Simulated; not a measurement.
Method: DFT PBE, scalar-relativistic, plane waves, PAW. All cells share a 420 eV cutoff and Γ-centred k meshes spaced at most about 0.3 Å⁻¹ (about 0.25 or finer for metals, 2π included). No spin polarisation in the final relaxations.

These are static total energies at zero pressure. All come from trial cells, and lower structures may exist.

Question: Which of these relaxed structures of CsTaB2 is the lowest in energy?
1.

```cif
data_structure
_symmetry_space_group_name_H-M 'P-4m2'
_symmetry_Int_Tables_number 115
_cell_length_a 3.7805
_cell_length_b 3.7805
_cell_length_c 7.4455
_cell_angle_alpha 90.000
_cell_angle_beta 90.000
_cell_angle_gamma 90.000
_cell_volume 106.41
loop_
_atom_site_label
_atom_site_type_symbol
_atom_site_symmetry_multiplicity
_atom_site_Wyckoff_symbol
_atom_site_fract_x
_atom_site_fract_y
_atom_site_fract_z
_atom_site_occupancy
Cs1 Cs 1 b 0.50000 0.50000 0.00000 1
Ta1 Ta 1 d 0.00000 0.00000 0.50000 1
B1 B 2 g 0.50000 0.00000 0.35376 1
```

2.

```cif
data_structure
_symmetry_space_group_name_H-M 'Fd-3m:1'
_symmetry_Int_Tables_number 227
_cell_length_a 9.9404
_cell_length_b 9.9404
_cell_length_c 9.9404
_cell_angle_alpha 90.000
_cell_angle_beta 90.000
_cell_angle_gamma 90.000
_cell_volume 982.21
loop_
_atom_site_label
_atom_site_type_symbol
_atom_site_symmetry_multiplicity
_atom_site_Wyckoff_symbol
_atom_site_fract_x
_atom_site_fract_y
_atom_site_fract_z
_atom_site_occupancy
Cs1 Cs 8 a 0.50000 0.00000 0.50000 1
Ta1 Ta 8 b 0.00000 0.00000 0.50000 1
B1 B 16 d 0.12500 0.62500 0.12500 1
```

3.

```cif
data_structure
_symmetry_space_group_name_H-M 'P4/mmm'
_symmetry_Int_Tables_number 123
_cell_length_a 3.1829
_cell_length_b 3.1829
_cell_length_c 7.1817
_cell_angle_alpha 90.000
_cell_angle_beta 90.000
_cell_angle_gamma 90.000
_cell_volume 72.76
loop_
_atom_site_label
_atom_site_type_symbol
_atom_site_symmetry_multiplicity
_atom_site_Wyckoff_symbol
_atom_site_fract_x
_atom_site_fract_y
_atom_site_fract_z
_atom_site_occupancy
Cs1 Cs 1 b 0.00000 0.00000 0.50000 1
Ta1 Ta 1 a 0.00000 0.00000 0.00000 1
B1 B 2 h 0.50000 0.50000 0.11642 1
```

Answer: 3. It has space group P4/mmm (No. 123); the next, 2, with space group Fd-3m (No. 227), lies 0.74 eV/atom higher. Counting B atoms around Cs and Ta (those within 1.25 times the shortest such distance or 1.15 times the sum of covalent radii; the shortest distance is added where it is long for a bond), the lowest has Cs 8, Ta 8 and the next has Cs 12 from 4.1 Å, Ta 4. The lowest holds B–B pairs (shortest 1.67 Å); in the next the shortest B–B distance is 3.51 Å. Even the lowest lies +0.46 eV/atom against the elements.

Spin–orbit coupling, which can matter for Ta, is left out. Cells relaxed within their symmetry can be saddle points. Some candidate types were left out of the draw beforehand, so a known form may be missing.

Time and hardware: 3 of the runs behind this (PBE cell relaxation; inputs of 4 to 8 atoms) took 86 s to 3.2 min of wall time each, on one thread of Arm Neoverse N1. Launch command: `dft run input.yaml --threads 1 --pin off --max-ram 2560MiB --backend cpu --events-out ev --progress --plain --runs-dir out`. The hosts were shared, so the times are rough. The program was a development build.
